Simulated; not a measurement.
SnSb, a known structure type with other elements, at an estimated volume

```xyz
2
Lattice="2.0535 3.5568 0.0000 -2.0535 3.5568 0.0000 0.0000 -2.3712 3.6855" Properties=species:S:1:pos:R:3 pbc="T T T"
Sn    0.0000    0.0000    0.0000
Sb    0.0000    2.3712    1.8427
```

Single point with r2SCAN, no spin polarisation. Cutoff 500 eV, PAW datasets, 10×10×10 Γ-centred k mesh, fermi-dirac filling (width 0.1 eV).

(1) Is there a gap?

(2) Is the cell too large or too small?

(3) Give the Bader charges.

(4) What do density and ELF say about some of the short contacts?

Origin: a known structure type with other elements, at an estimated volume, so it need not be a known compound.

Results:

(1) It is a metal, with about 0.96 states/eV a cell as the mean within 0.25 eV of the Fermi level, mostly Sb p (46 %), Sn p (32 %) and Sn s (14 %).

(2) The pressure is 4.8 GPa (compression positive), so with the atoms held at these fractions the cell would first expand. The principal stresses 2.2, 6.1, 6.1 GPa differ, so its shape would change too.

(3) Bader charges in e: Sn +0.35, Sb -0.35. In the mean Sn gives up most and Sb takes most.

(4) Sn–Sb at 3.00 Å: least valence density 0.28 e/Å³ and ELF 0.55 there. Both are smooth PAW fields, read partly inside the augmentation spheres.

The run behind this (2 atoms in its input) took 14 s (wall time) on one thread of AMD EPYC 9R45 (Zen 5). The command was `dft run input.yaml --threads 1 --pin off --max-ram 2560MiB --backend cpu --events-out ev --progress --plain --runs-dir out`. The host was shared, so the time is rough. The program was a development build.
